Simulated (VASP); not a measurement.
Crystal: W2C3.

```
W C
1.0
     3.23816    0.00000    0.00000
     0.00000    3.23816    0.00000
     0.00000    0.00000    6.00054
W C
2 3
Direct
  0.50000 0.00000 0.25601
  0.00000 0.50000 0.74399
  0.00000 0.00000 0.00000
  0.50000 0.00000 0.63162
  0.00000 0.50000 0.36838
```

The cell was built by a generator and needn't be a form met in nature.

```yaml
Program: VASP 6.6.1
Task: relaxation of cell and atoms
Functional: PBE
Potentials_or_basis: VASP PAW PBE potentials, release 64 (W_sv, C)
Cutoff: 520 eV
k_mesh: 5 × 5 × 3
Occupations: gaussian, width 0.15 eV
Spin: no spin polarisation
```

At the start: pressure -41.6 GPa; volume 12.58 Å³/atom.

Task: Where does the relaxation end?

Result: Over 12 steps the energy falls by 436.9 meV/atom and the volume is 10.36 Å³/atom (-17.7 %); space group P-4m2 (No. 115, to 0.05 Å).

The path:
| step | energy change (eV) | largest force (eV/Å) | pressure (GPa) | volume (Å³) |
| --- | --- | --- | --- | --- |
| 1 | 0.0000 | 0.1677 | -41.56 | 62.92 |
| 2 | 5.0527 | 2.0492 | 211.64 | 37.47 |
| 3 | -1.9898 | 0.5568 | -3.51 | 52.29 |
| 4 | -2.0130 | 0.5903 | 1.01 | 51.56 |
| 5 | -2.0163 | 0.6107 | 3.84 | 51.14 |
| 6 | -2.1327 | 0.4586 | 4.86 | 51.18 |
| 7 | -2.1730 | 0.2538 | 3.74 | 51.19 |
| 8 | -2.1682 | 0.0565 | -5.55 | 52.67 |
| 9 | -2.1824 | 0.1541 | -0.27 | 51.84 |
| 10 | -2.1823 | 0.1482 | -0.63 | 51.88 |
| 11 | -2.1823 | 0.1502 | -0.79 | 51.87 |
| 12 | -2.1845 | 0.0646 | -0.41 | 51.81 |

Final structure:
```
W C
1.0
     2.93787    0.00000    0.00000
     0.00000    2.93787    0.00000
     0.00000    0.00000    6.00282
W C
2 3
Direct
  0.50000 0.00000 0.25371
  0.00000 0.50000 0.74629
  0.00000 0.00000 0.00000
  0.50000 0.00000 0.62975
  0.00000 0.50000 0.37025
```

Caveat: the k mesh is coarse (spacing up to 0.39 Å⁻¹), so the values aren't converged; the volume moved by over 15 % at a fixed basis, so the end points are rough.

The PBE cell relaxation behind this (5 atoms in its input) needed 39 s of wall time on one MPI rank of Intel Xeon 6975P-C (Granite Rapids). Launch command: `mpirun -np 1 vasp_std > vasp.out`. The host was shared, so the time is rough.
